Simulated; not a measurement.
# Forms of CdTe5: one energy to predict

The calculation used an electronic-structure code, DFT PBE, scalar-relativistic, plane waves, PAW. Settings: cutoff 420 eV, Γ-centred meshes spaced at most about 0.3 Å⁻¹, and about 0.25 Å⁻¹ or finer for metals (2π included), Gaussian smearing. No spin polarisation.

All energies are static (0 K, no zero-point motion). Rows are sorted by volume; energies count from the lowest form computed. Coordination counts Te atoms around Cd (those within 1.25 times the shortest such distance or 1.15 times the sum of covalent radii, 1.27 where that leaves under three; the shortest distance is added where it exceeds 1.18 times the sum of covalent radii).

| row | form | source | atoms | coordination | V (Å³/atom) | gap on mesh (eV) | ΔE (meV/atom) |
| --- | --- | --- | --- | --- | --- | --- | --- |
| 1 | F-43m | invented | 6 | Cd 16 from 3.7 Å | 30.7 | 0 | 378 |
| 2 | P-62m | invented | 6 | Cd 6 | 31.1 | 0 | 50 |
| 3 | R32 | invented | 6 | Cd 6 | 32.0 | 0 | 0 |
| 4 | CaCu5 type, P6/mmm | invented | 6 | Cd 18 from 4.0 Å | 34.5 | 0 | ? |
| 5 | P6/mmm | invented | 6 | Cd 6 from 4.0 Å | 38.6 | 0 | 176 |

The cell of row 4:

```
Cd Te
1.0
     6.97493    0.00000    0.00000
    -3.48746    6.04046    0.00000
     0.00000    0.00000    4.91084
Cd Te
1 5
Direct
  0.00000 0.00000 0.00000
  0.00000 0.50000 0.50000
  0.50000 0.50000 0.50000
  0.33333 0.66667 0.00000
  0.50000 0.00000 0.50000
  0.66667 0.33333 0.00000
```

Problem. How far above the lowest form does the open row lie?

Solution. 258 meV/atom, which puts it above row 5 and below row 1. Counting Te atoms around Cd, row 4 has Cd 18 from 4.0 Å and the lowest form (row 3) has Cd 6.

An observed structure of this formula, if there is one, may be missing.

These runs have no spin–orbit coupling, which can matter for Te. Cells relaxed within their symmetry can be saddle points. Some types were kept out of the candidates beforehand, so the set may lack a known form.

The energies separate the forms by Cd–Te contact rather than by packing density. The two forms with six closer Te neighbours around Cd are lowest, while the three whose nearest Te atoms lie at 3.7 Å or beyond are all well above them. At such distances, overlap between Cd 5s and Te 5p states is weak, and the polar covalent bonding that holds CdTe together is largely lost. More neighbours do not make up for this: the CaCu5-type form, with 18 distant Te atoms, lies at 258 meV/atom, and the densest form is the highest of all. The CaCu5 arrangement suits a large atom enclosed by smaller ones, whereas Cd is not large relative to Te, which probably leaves it loosely held in an oversized cage. The 50 meV/atom between the two lowest forms cannot come from the coordination number, which they share, and suggests a difference in Te–Te bonding or local distortion. The ranking does not show that R32 would resist decomposition into CdTe and elemental Te.
